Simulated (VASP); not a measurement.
# TePt (F-43m) in VASP: a series of runs

Runs on TePt. Level: PBEsol+U. Tasks: single point.

Program: VASP 6.6.1. These are calculated values, not measurements. Logs are shortened: lines on timing, memory, paths and dates and some standing lists are left out, and cuts for length are marked.

## 1. Starting point

The structure is cubic, space group F-43m (No. 216). The conventional cell has a = 6.490 Å, b = 6.490 Å, c = 6.490 Å, α = 90.00°, β = 90.00°, γ = 90.00°. Around Pt (site symmetry -43m) lie 4 Te at 2.81 Å. Te (site symmetry -43m) has 4 Pt at 2.81 Å as nearest neighbours.

Measurements of this composition are mostly on another form, of space group No. 166.

## 2. Single point, PBEsol+U, collinear spin, zero start

INCAR

```
SYSTEM = TePt
ALGO = Normal
EDIFF = 1E-7
ENCUT = 520
GGA = PS
ISIF = 2
ISMEAR = 0
ISPIN = 2
LASPH = .True.
LCHARG = .True.
LDAU = .True.
LDAUJ = 0 0
LDAUL = 2 -1
LDAUPRINT = 1
LDAUTYPE = 2
LDAUU = 7 0
LELF = .True.
LMAXMIX = 4
LORBIT = 11
LREAL = .False.
LVHAR = .True.
LWAVE = .False.
MAGMOM = 0 0
NELM = 60
PREC = Accurate
SIGMA = 0.05
```

KPOINTS

```
k-points
0
Gamma
  5 5 5
  0 0 0
```

POSCAR

```
TePt
1.0
    0.0000000000      3.2450425500      3.2450425500
    3.2450425500      0.0000000000      3.2450425500
    3.2450425500      3.2450425500      0.0000000000
Pt Te
1 1
Direct
    0.0000000000      0.0000000000      0.0000000000
    0.2500000000      0.2500000000      0.2500000000
```

Potentials or basis: VASP PAW PBE potentials, release 64 (Pt, Te).

Started as:

```console
> cat potpaw_PBE.64/Pt/POTCAR potpaw_PBE.64/Te/POTCAR > POTCAR
> mpirun -np 1 vasp_std > vasp.out
```

OUTCAR:

```text
SYSTEM = TePt
   EDIFF = 1E-7
   ENCUT = 520
   GGA = PS
   ISIF = 2
   ISMEAR = 0
   ISPIN = 2
   LASPH = .True.
   LORBIT = 11
   LREAL = .False.
   NELM = 60
   PREC = Accurate

 ion  position               nearest neighbor table
   1  0.000  0.000  0.000-   2 2.81   2 2.81   2 2.81   2 2.81
   2  0.250  0.250  0.250-   1 2.81   1 2.81   1 2.81   1 2.81

  LATTYP: Found a face centered cubic cell.
 ALAT       =     6.4900851000

  Lattice vectors:

 A1 = (   0.0000000000,   3.2450425500,   3.2450425500)
 A2 = (   3.2450425500,   0.0000000000,   3.2450425500)
 A3 = (   3.2450425500,   3.2450425500,   0.0000000000)

Analysis of symmetry for initial positions (statically):
=====================================================================
 Subroutine PRICEL returns:
 Original cell was already a primitive cell.

 Routine SETGRP: Setting up the symmetry group for a
 face centered cubic supercell.

 Subroutine GETGRP returns: Found 24 space group operations
 (whereof 24 operations were pure point group operations)
 out of a pool of 48 trial point group operations.

The static configuration has the point symmetry T_d .

Analysis of symmetry for dynamics (positions and initial velocities):
=====================================================================
 Subroutine PRICEL returns:
 Original cell was already a primitive cell.

 Routine SETGRP: Setting up the symmetry group for a
 face centered cubic supercell.

 Subroutine GETGRP returns: Found 24 space group operations
 (whereof 24 operations were pure point group operations)
 out of a pool of 48 trial point group operations.

The dynamic configuration has the point symmetry T_d .

Analysis of structural, dynamic, and magnetic symmetry:
=====================================================================
 Subroutine PRICEL returns:
 Original cell was already a primitive cell.

 Routine SETGRP: Setting up the symmetry group for a
 face centered cubic supercell.

 Subroutine GETGRP returns: Found 24 space group operations
 (whereof 24 operations were pure point group operations)
 out of a pool of 48 trial point group operations.

The overall configuration has the point symmetry T_d .

 Subroutine INISYM returns: Found 24 space group operations
 (whereof 24 operations are pure point group operations),
 and found     1 'primitive' translations

----------------------------------------------------------------------------------------

                                     Primitive cell

  volume of cell :      68.3426

  direct lattice vectors                    reciprocal lattice vectors
     0.000000000  3.245042550  3.245042550    -0.154081185  0.154081185  0.154081185
     3.245042550  0.000000000  3.245042550     0.154081185 -0.154081185  0.154081185
     3.245042550  3.245042550  0.000000000     0.154081185  0.154081185 -0.154081185

  length of vectors
     4.589183185  4.589183185  4.589183185     0.266876440  0.266876440  0.266876440

  position of ions in fractional coordinates (direct lattice)
     0.000000000  0.000000000  0.000000000
     0.250000000  0.250000000  0.250000000

  ion indices of the primitive-cell ions
   primitive index   ion index
                 1           1
                 2           2

----------------------------------------------------------------------------------------

 KPOINTS: k-points

Automatic generation of k-mesh.
 Grid dimensions read from file:
 generate k-points for:    5    5    5

 Generating k-lattice:

  Cartesian coordinates                     Fractional coordinates (reciprocal lattice)
    -0.030816237  0.030816237  0.030816237     0.200000000  0.000000000  0.000000000
[... 81 lines left out ...]
  energy-cutoff  :      520.00
  volume of cell :       68.34
 maximum number of plane-waves:      1851
 NGX is ok and might be reduce to    36
   NGX = 17   NGY = 17   NGZ = 17

 number of electron      16.0000001 magnetization      -0.0000080

atom =   1  type =  1  l = 2

 onsite density matrix

spin component  1

  0.8640  0.0000 -0.0000  0.0000 -0.0000
  0.0000  0.8640 -0.0000  0.0000 -0.0000
 -0.0000 -0.0000  0.9313 -0.0000  0.0000
  0.0000  0.0000 -0.0000  0.8640 -0.0000
 -0.0000 -0.0000  0.0000 -0.0000  0.9313

spin component  2

  0.8640  0.0000 -0.0000  0.0000 -0.0000
  0.0000  0.8640 -0.0000  0.0000 -0.0000
 -0.0000 -0.0000  0.9313 -0.0000  0.0000
  0.0000  0.0000 -0.0000  0.8640 -0.0000
 -0.0000 -0.0000  0.0000 -0.0000  0.9313

 occupancies and eigenvectors

  o =  0.8640  v =  0.0000  0.0000  0.0000  0.0000  0.0000  1.0000  0.0000  0.0000  0.0000  0.0000      0.0000  0.0000  0.0000  0.0000  0.0000  0.0000  0.0000  0.0000  0.0000  0.0000
  o =  0.8640  v =  0.0000  0.0000  0.0000  0.0000  0.0000  0.0000  0.8471  0.0000 -0.5315  0.0000      0.0000  0.0000  0.0000  0.0000  0.0000  0.0000  0.0000  0.0000  0.0000  0.0000
  o =  0.8640  v =  0.0000  0.0000  0.0000  0.0000  0.0000  0.0000  0.5315  0.0000  0.8471  0.0000      0.0000  0.0000  0.0000  0.0000  0.0000  0.0000  0.0000  0.0000  0.0000  0.0000
  o =  0.8640  v =  0.0000  0.9776 -0.0000 -0.2106 -0.0000  0.0000  0.0000  0.0000  0.0000  0.0000      0.0000  0.0000  0.0000  0.0000  0.0000  0.0000  0.0000  0.0000  0.0000  0.0000
  o =  0.8640  v =  1.0000  0.0000  0.0000  0.0000  0.0000  0.0000  0.0000  0.0000  0.0000  0.0000      0.0000  0.0000  0.0000  0.0000  0.0000  0.0000  0.0000  0.0000  0.0000  0.0000
  o =  0.8640  v =  0.0000  0.2106 -0.0000  0.9776  0.0000  0.0000  0.0000  0.0000  0.0000  0.0000      0.0000  0.0000  0.0000  0.0000  0.0000  0.0000  0.0000  0.0000  0.0000  0.0000
  o =  0.9313  v =  0.0000 -0.0000 -0.4273 -0.0000 -0.9041  0.0000  0.0000  0.0000  0.0000  0.0000      0.0000  0.0000  0.0000  0.0000  0.0000  0.0000  0.0000  0.0000  0.0000  0.0000
  o =  0.9313  v =  0.0000 -0.0000 -0.9041 -0.0000  0.4273  0.0000  0.0000  0.0000  0.0000  0.0000      0.0000  0.0000  0.0000  0.0000  0.0000  0.0000  0.0000  0.0000  0.0000  0.0000
  o =  0.9313  v =  0.0000  0.0000  0.0000  0.0000  0.0000  0.0000 -0.0000  0.9041 -0.0000 -0.4273      0.0000  0.0000  0.0000  0.0000  0.0000  0.0000  0.0000  0.0000  0.0000  0.0000
  o =  0.9313  v =  0.0000  0.0000  0.0000  0.0000  0.0000  0.0000 -0.0000  0.4273 -0.0000  0.9041      0.0000  0.0000  0.0000  0.0000  0.0000  0.0000  0.0000  0.0000  0.0000  0.0000

 number of electron      16.0000001 magnetization       0.0000009

 Free energy of the ion-electron system (eV)
  ---------------------------------------------------
  ext. energy  EPLUGINS =         0.00000000
  ---------------------------------------------------
  free energy    TOTEN  =        -5.22958077 eV

  energy without entropy =       -5.22502950  energy(sigma->0) =       -5.22730514

 E-fermi :   2.9535     XC(G=0):  -8.8316

 val. band max:        2.8829045634   @ k =   0.2000   0.2000   0.0000
 cond. band min:       2.9767116182   @ k =   0.4000   0.2000   0.0000
 fundamental gap:      0.0938070548
 Fermi energy:         2.9534999206

 spin component 1

 k-point     1 :       0.0000    0.0000    0.0000
  band No.  band energies     occupation
      1      -8.3201      1.00000
      2      -1.1725      1.00000
      3      -1.1725      1.00000
      4      -1.1725      1.00000
      5      -0.2003      1.00000
      6      -0.2003      1.00000
      7       4.5728      0.00000
      8       4.6697      0.00000
      9       4.6697      0.00000
     10       4.6697      0.00000
     11       9.1850      0.00000
     12       9.1850      0.00000
[... 121 lines left out ...]
 k-point    10 :      -0.4000    0.4000    0.2000
  band No.  band energies     occupation
      1      -7.8038      1.00000
      2      -1.1958      1.00000
      3      -0.8574      1.00000
      4      -0.5131      1.00000
      5      -0.0756      1.00000
      6       0.0527      1.00000
      7       0.9421      1.00000
      8       1.8491      1.00000
      9       2.6426      1.00000
     10       7.8091      0.00000
     11       8.7409      0.00000
     12       9.5517      0.00000
 Fermi energy:         2.9534999206

 spin component 2

 k-point     1 :       0.0000    0.0000    0.0000
  band No.  band energies     occupation
      1      -8.3201      1.00000
      2      -1.1725      1.00000
      3      -1.1725      1.00000
      4      -1.1725      1.00000
      5      -0.2003      1.00000
      6      -0.2003      1.00000
      7       4.5728      0.00000
      8       4.6697      0.00000
      9       4.6697      0.00000
     10       4.6697      0.00000
     11       9.1850      0.00000
     12       9.1850      0.00000
[... 121 lines left out ...]
 k-point    10 :      -0.4000    0.4000    0.2000
  band No.  band energies     occupation
      1      -7.8038      1.00000
      2      -1.1958      1.00000
      3      -0.8574      1.00000
      4      -0.5131      1.00000
      5      -0.0756      1.00000
      6       0.0527      1.00000
      7       0.9421      1.00000
      8       1.8491      1.00000
      9       2.6426      1.00000
     10       7.8091      0.00000
     11       8.7409      0.00000
     12       9.5517      0.00000

------------------------ aborting loop because EDIFF is reached ----------------------------------------

  FORCE on cell =-STRESS in cart. coord.  units (eV):
  Direction    XX          YY          ZZ          XY          YZ          ZX
  --------------------------------------------------------------------------------------
  -------------------------------------------------------------------------------------
  Total       -6.0981060     -6.0981060     -6.0981060     -0.0000000      0.0000000      0.0000000
  in kB     -142.9599437   -142.9599437   -142.9599437     -0.0000000      0.0000000      0.0000000
  external PRESSURE =    -142.9599437 kB  Pullay stress =       0.0000000 kB

 VOLUME and BASIS-vectors are now :
 -----------------------------------------------------------------------------
  energy-cutoff  :      520.00
  volume of cell :       68.34
      direct lattice vectors                 reciprocal lattice vectors
     0.000000000  3.245042550  3.245042550    -0.154081185  0.154081185  0.154081185
     3.245042550  0.000000000  3.245042550     0.154081185 -0.154081185  0.154081185
     3.245042550  3.245042550  0.000000000     0.154081185  0.154081185 -0.154081185

 POSITION                                       TOTAL-FORCE (eV/Angst)
 -----------------------------------------------------------------------------------
      0.00000      0.00000      0.00000         0.000000      0.000000      0.000000
      1.62252      1.62252      1.62252        -0.000000     -0.000000      0.000000
 -----------------------------------------------------------------------------------
    total drift:                               -0.000000     -0.000000     -0.000000

  FREE ENERGIE OF THE ION-ELECTRON SYSTEM (eV)
  ---------------------------------------------------
  free  energy   TOTEN  =        -5.2295807736 eV

  energy  without entropy=       -5.2250295013  energy(sigma->0) =       -5.22730514

 total charge

# of ion       s       p       d       tot
------------------------------------------
    1        0.506   0.244   8.839   9.589
    2        1.398   1.702   0.048   3.148
--------------------------------------------------
tot          1.903   1.946   8.888  12.737

 magnetization (x)

# of ion       s       p       d       tot
------------------------------------------
    1        0.000  -0.000   0.000   0.000
    2       -0.000  -0.000   0.000   0.000
--------------------------------------------------
tot          0.000  -0.000   0.000   0.000
```

Run time: 14 s. Hardware: 1 thread of Intel Xeon 6975P-C (Granite Rapids), shared host; peak memory 0.23 GiB.

Results:

```yaml
Free_energy: -5.2296 eV
Pressure: -14.3 GPa
Band_gap_on_the_k_mesh: none (metal or under the smearing width)
Net_moment: 0.00 μB per cell
Valence_electrons_inside_the_program's_atomic_spheres: Pt 9.59; Te 3.15
```

Eigenvalues of the final occupation matrices:
| site | spin | trace | eigenvalues |
| --- | --- | --- | --- |
| site 1 d | 1 | 4.45 | 0.86 0.86 0.86 0.93 0.93 |
| site 1 d | 2 | 4.45 | 0.86 0.86 0.86 0.93 0.93 |

Caveat: the PAW data sets were made with another functional, which shifts forces and pressure a little; the U is typed as a test and isn't derived for this compound.

## 3. Single point, PBEsol+U, collinear spin, random start

INCAR

```
PREC = Accurate ; ENCUT = 520
EDIFF = 1E-7 ; ISMEAR = 0
SIGMA = 0.05 ; LREAL = F
LASPH = T ; NELM = 60
ALGO = Fast ; ISIF = 2
LWAVE = F ; LCHARG = F
ISPIN = 2 ; MAGMOM = -0.07 0
LORBIT = 11 ; LMAXMIX = 4
LDAU = T ; LDAUTYPE = 2
LDAUL = 2 -1 ; LDAUU = 7 0
LDAUJ = 0 0 ; LDAUPRINT = 1
GGA = PS ; NBANDS = 19
```

KPOINTS

```
regular mesh
0
Gamma
  5 5 5
```

POSCAR is that of step 2.

Potentials or basis: VASP PAW PBE potentials, release 64 (Pt, Te).

Started as:

```console
> cat potpaw_PBE.64/Pt/POTCAR potpaw_PBE.64/Te/POTCAR > POTCAR
> mpirun -np 1 vasp_std > vasp.out
```

Run time: 21 s. Hardware: 1 thread of Intel Xeon 6975P-C (Granite Rapids), shared host; peak memory 0.24 GiB.

It converged, with:

- Free energy: -5.2296 eV
- Pressure: -14.3 GPa
- Band gap on the k mesh: none (metal or under the smearing width)
- Net moment: -0.05 μB per cell
- Site moments: Pt -0.03; Te -0.01 μB
- Valence electrons inside the program's atomic spheres: Pt 9.59; Te 3.15

Levels at points of the mesh, in eV from the Fermi level:
Spin up:
| k point | band 4 | band 5 | band 6 | band 7 | band 8 | band 9 | band 10 | band 11 |
| --- | --- | --- | --- | --- | --- | --- | --- | --- |
| (0.00, 0.00, 0.00) | -4.10 | -3.14 | -3.14 | 1.63 | 1.73 | 1.73 | 1.73 | 6.24 |
Spin down:
```tsv
k point	band 3	band 4	band 5	band 6	band 7	band 8	band 9	band 10	band 11	band 12
(0.00, 0.00, 0.00)	-4.15	-4.15	-3.17	-3.17	1.61	1.70	1.70	1.70	6.23	6.23
```

Eigenvalues of the final occupation matrices:
| site | spin | trace | eigenvalues |
| --- | --- | --- | --- |
| site 1 d | 1 | 4.44 | 0.86 0.86 0.86 0.93 0.93 |
| site 1 d | 2 | 4.47 | 0.87 0.87 0.87 0.93 0.93 |

Caveat: the PAW data sets were made with another functional, which shifts forces and pressure a little; the U is typed as a test and isn't derived for this compound.

## 4. Single point, PBEsol+U, collinear spin, ferromagnetic start

INCAR

```
PREC = Accurate
ENCUT = 520
EDIFF = 1E-7
ISMEAR = 0
SIGMA = 0.05
LREAL = F
LASPH = T
NELM = 80
ALGO = Fast
ISIF = 2
LWAVE = F
LCHARG = F
ISPIN = 2
MAGMOM = 0.5 0
LORBIT = 11
NUPDOWN = 1
LMAXMIX = 4
LDAU = T
LDAUTYPE = 2
LDAUL = 2 -1
LDAUU = 7 0
LDAUJ = 0 0
LDAUPRINT = 1
GGA = PS
```

KPOINTS

```
Automatic mesh
0
Gamma
  5 5 5
```

POSCAR is that of step 3.

Started as:

```console
> cat potpaw_PBE.64/Pt/POTCAR potpaw_PBE.64/Te/POTCAR > POTCAR
> mpirun -np 1 vasp_std > vasp.out
```

Wall time 14 s (1 thread of Intel Xeon 6975P-C (Granite Rapids), shared host); peak memory 0.24 GiB.

The run converged. Its results:

* Free energy: -5.1620 eV
* Pressure: -13.6 GPa
* Net moment: 1.00 μB per cell
* Site moments: Pt +0.51; Te +0.27 μB
* Valence electrons inside the program's atomic spheres: Pt 9.56; Te 3.17

Eigenvalues of the final occupation matrices:
| site | spin | trace | eigenvalues |
| --- | --- | --- | --- |
| site 1 d | 1 | 4.66 | 0.92 0.92 0.92 0.95 0.95 |
| site 1 d | 2 | 4.21 | 0.79 0.79 0.79 0.92 0.92 |

Caveat: the PAW data sets were made with another functional, which shifts forces and pressure a little; the total moment is fixed, so each spin has its own Fermi level; the U is typed as a test and isn't derived for this compound.

## 5. Single point, PBEsol+U, non-collinear spin, random start, spin-orbit coupling

INCAR

```
SYSTEM = TePt
PREC = Accurate
ENCUT = 520
EDIFF = 1E-6
ISMEAR = 0
SIGMA = 0.05
LREAL = .False.
LASPH = .True.
NELM = 80
ALGO = Fast
ISIF = 2
LWAVE = .False.
LCHARG = .False.
MAGMOM = 0.154 0.022 0.17 0 0 0
LORBIT = 11
LSORBIT = .True.
GGA_COMPAT = .False.
LORBMOM = .True.
LMAXMIX = 4
LDAU = .True.
LDAUTYPE = 2
LDAUL = 2 -1
LDAUU = 7 0
LDAUJ = 0 0
LDAUPRINT = 1
GGA = PS
NBANDS = 28
```

KPOINTS

```
Automatic mesh
0
Gamma
  5 5 5
  0 0 0
```

POSCAR is that of step 4.

Started as:

```console
> cat potpaw_PBE.64/Pt/POTCAR potpaw_PBE.64/Te/POTCAR > POTCAR
> mpirun -np 1 vasp_ncl > vasp.out
```

Run time: 6.8 min. Hardware: 1 thread of Intel Xeon 6975P-C (Granite Rapids), shared host; peak memory 0.62 GiB.

The run converged. Its results:

```yaml
Free_energy: -5.6141 eV
Pressure: -14.1 GPa
Net_moment: 0.04 μB per cell
Valence_electrons_inside_the_program's_atomic_spheres: Pt 9.55; Te 3.16
```

Moments on the atoms (μB; x, y, z):
```
Pt  0.02 0.00 0.02
Te  0.01 0.00 0.01
```

Caveat: the PAW data sets were made with another functional, which shifts forces and pressure a little; the U is typed as a test and isn't derived for this compound.

## 6. Single point, PBEsol+U, collinear spin, ferromagnetic start

INCAR

```
SYSTEM = TePt
  ALGO = Normal
  EDIFF = 1E-7
  ENCUT = 520
  GGA = PS
  ISIF = 2
  ISMEAR = 0
  ISPIN = 2
  LASPH = .True.
  LCHARG = .False.
  LDAU = .True.
  LDAUJ = 0 0
  LDAUL = 2 -1
  LDAUPRINT = 1
  LDAUTYPE = 2
  LDAUU = 6 0
  LMAXMIX = 4
  LORBIT = 11
  LREAL = .False.
  LWAVE = .False.
  MAGMOM = 0.5 0
  NBANDS = 19
  NELM = 80
  PREC = Accurate
  SIGMA = 0.05
```

KPOINTS

```
k-points
0
Gamma
  5 5 5
  0 0 0
```

POSCAR is that of step 5.

Potentials or basis: VASP PAW PBE potentials, release 64 (Pt, Te).

Started as:

```console
> cat potpaw_PBE.64/Pt/POTCAR potpaw_PBE.64/Te/POTCAR > POTCAR
> mpirun -np 1 vasp_std > vasp.out
```

Run time: 18 s. Hardware: 1 thread of Intel Xeon 6975P-C (Granite Rapids), shared host; peak memory 0.24 GiB.

Results (log left out):

| Property | Result |
| --- | --- |
| Free energy | -5.7390 eV |
| Pressure | -14.0 GPa |
| Band gap on the k mesh | none (metal or under the smearing width) |
| Net moment | 0.04 μB per cell |
| Valence electrons inside the program's atomic spheres | Pt 9.47; Te 3.16 |

Levels at points of the mesh, in eV from the Fermi level:
Spin up:
| k point | band 3 | band 4 | band 5 | band 6 | band 7 | band 8 | band 9 | band 10 | band 11 | band 12 |
| --- | --- | --- | --- | --- | --- | --- | --- | --- | --- | --- |
| (0.00, 0.00, 0.00) | -4.04 | -4.04 | -2.94 | -2.94 | 1.48 | 1.72 | 1.72 | 1.72 | 6.10 | 6.10 |
Spin down:
| k point | band 3 | band 4 | band 5 | band 6 | band 7 | band 8 | band 9 | band 10 | band 11 | band 12 |
| --- | --- | --- | --- | --- | --- | --- | --- | --- | --- | --- |
| (0.00, 0.00, 0.00) | -4.01 | -4.01 | -2.93 | -2.93 | 1.49 | 1.74 | 1.74 | 1.74 | 6.11 | 6.11 |

Eigenvalues of the final occupation matrices:
```
    site  spin  trace               eigenvalues
site 1 d     1   4.39  0.85 0.85 0.85 0.92 0.92
site 1 d     2   4.37  0.85 0.85 0.85 0.92 0.92
```

Caveat: the PAW data sets were made with another functional, which shifts forces and pressure a little; the U is typed as a test and isn't derived for this compound.

## 7. The reference run

An earlier run on the cell as given: functional PBE; potentials or basis VASP PAW PBE potentials, release 64 (Pt, Te); cutoff 520 eV; k mesh 7 × 7 × 7; occupations fermi-dirac, width 0.05 eV; no spin polarisation.

* Pressure: -10.6 GPa
* Band gap on the k mesh: none (metal or under the smearing width)

## 8. The runs side by side

```tsv
level	spin	U	fixed moment (μB)	k mesh	smearing	gap on the mesh (eV)	pressure (GPa)	moment (μB)
PBEsol+U	collinear, zero start	Pt d U = 7 eV	-	5 × 5 × 5	gaussian 0.05 eV	none	-14.3	0.00
PBEsol+U	collinear, random start	Pt d U = 7 eV	-	5 × 5 × 5	gaussian 0.05 eV	none	-14.3	0.05
PBEsol+U	collinear, ferromagnetic start	Pt d U = 7 eV	1	5 × 5 × 5	gaussian 0.05 eV	-	-13.6	1.00
PBEsol+U	non-collinear, random start, SOC	Pt d U = 7 eV	-	5 × 5 × 5	gaussian 0.05 eV	-	-14.1	0.04
PBEsol+U	collinear, ferromagnetic start	Pt d U = 6 eV	-	5 × 5 × 5	gaussian 0.05 eV	none	-14.0	0.04
PBE	off	-	-	7 × 7 × 7	fermi-dirac 0.05 eV	none	-10.6	-
```

Alike in all rows: task single point; potentials or basis VASP PAW PBE potentials, release 64 (Pt, Te); cell as given; cutoff (eV) 520.

Every run on the cell as given and a fine mesh finds a metal. The pressure there spans -14.3 GPa (PBEsol+U) to -10.6 GPa (PBE); a positive pressure means that this level wants a larger cell, a negative one a smaller.

Caveats: the PAW data sets were made with another functional, which shifts forces and pressure a little (some runs); the U is typed as a test and isn't derived for this compound (some runs); the total moment is fixed, so each spin has its own Fermi level (some runs).

Total energies depend on the potentials used, so only differences within one code and one set of settings carry meaning.
